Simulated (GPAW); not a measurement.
The system is CeS.

```
Ce S
1.0
     0.00000    2.88300    2.88300
     2.88300    0.00000    2.88300
     2.88300    2.88300    0.00000
Ce S
1 1
Direct
  0.50000 0.50000 0.50000
  0.00000 0.00000 0.00000
```

The cell comes from a database or a generator and needn't be the stable form of this composition.

Base run:

```yaml
Program: GPAW 26.7.0
Functional: PBE
Potentials_or_basis: GPAW PAW data sets (gpaw-data 1.2.1)
Cutoff: 600 eV
Basis: pw
k_mesh: 6 × 6 × 6
Occupations: gaussian, width 0.05 eV
Spin: collinear spin, ferromagnetic start
Starting_moments: "[1.0, 0.0] μB"
Hubbard_terms: Ce f U = 3.5 eV
```

Its results: band gap on the k mesh none (metal or under the smearing width); pressure -4.1 GPa; net moment 0.92 μB per cell; site moments Ce +0.68; S -0.02 μB.

Problem. The run is repeated on the same cell with these changes: hubbard terms from Ce f U = 3.5 eV to Ce f U = 6 eV; start of the occupation matrix from atoms to spherical. What comes out?

Solution. Band gap on the k mesh none (metal or under the smearing width); pressure -2.7 GPa; net moment 1.01 μB per cell; site moments Ce +0.78; S -0.02 μB.

Caveats: the cutoff is short for stress and forces, so pressures can be off by a GPa or more; one-centre terms of the f shell are cut off; the magnetic or orbital state may not be the lowest; spin-orbit coupling is left out, which moves the levels of the heavy elements; the occupation matrix was held by a function in the script for the first cycles and then freed (some runs); the end state hangs on it (some runs).

Of two timed runs behind this (inputs of 2 atoms), the shorter took 3.2 min of wall time and the longer 26 min, on one thread of Intel Xeon Platinum 8259CL (Skylake/Cascade Lake). The hosts were shared, so the times are rough.
